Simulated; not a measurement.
**What a trial cell of Bi2As relaxes into**

Computed with DFT PBE, scalar-relativistic, plane waves, PAW. Cutoff 420 eV, Γ-centred k mesh, Gaussian smearing, no spin polarisation in the final step.

Bi2As was placed on the sites of a reported ThCu2 cell (P6/mmm, No. 191), with As in place of Th, Bi in place of Cu, at a guessed volume.

```yaml
crystal:
  lattice:
    - [4.88915, 0.00000, 0.00000]
    - [-2.44457, 4.23413, 0.00000]
    - [0.00000, 0.00000, 3.85986]
  atoms:
    - { symbol: Bi, position: [0.33333, 0.66667, 0.50000] }
    - { symbol: Bi, position: [0.66667, 0.33333, 0.50000] }
    - { symbol: As, position: [0.00000, 0.00000, 0.00000] }
```

Cell and atoms relax at zero pressure; the relaxation can't lower the symmetry of the start. After a coarse first stage the cell is made exact in the group found at 0.06 Å.

Energies over the elements count from the elements' standard structures at the same level, with no empirical corrections.

**Question.** Describe the relaxed structure.

**Answer.** It keeps P6/mmm (No. 191), but not the shape of the type it started on. Conventional cell: a = 5.499 Å, c = 3.235 Å. Bi has 5 Bi at 3.18–3.23 Å and 6 As at 3.56 Å; As has 2 As at 3.23 Å and 12 Bi at 3.56 Å.

Space group P6/mmm (No. 191). a = 5.499 Å, b = 5.499 Å, c = 3.235 Å, α = 90.00°, β = 90.00°, γ = 120.00°
```tsv
atom	site	symmetry	x	y	z
Bi	2d	-6m2	0.3333	0.6667	0.5000
As	1a	6/mmm	0.0000	0.0000	0.0000
```

**Question.** What are its volume, energy, density and gap?

**Answer.** The volume per atom is 28.24 Å³ and the density is 9.66 g/cm³. The energy over the elements is 0.36 eV/atom and the gap on the 12×12×14 mesh is 0 eV (a metal).

The final run used a 12×12×14 mesh on its 3-atom cell and 0.10 eV smearing. For metals, differences of a few meV/atom aren't resolved. Spin–orbit coupling is left out. A structure relaxed within its symmetry needn't be a true minimum.

Cost: 4 runs of about 3.1 core-minutes in all, on Intel Xeon Platinum 8259CL (Skylake/Cascade Lake) (shared hosts).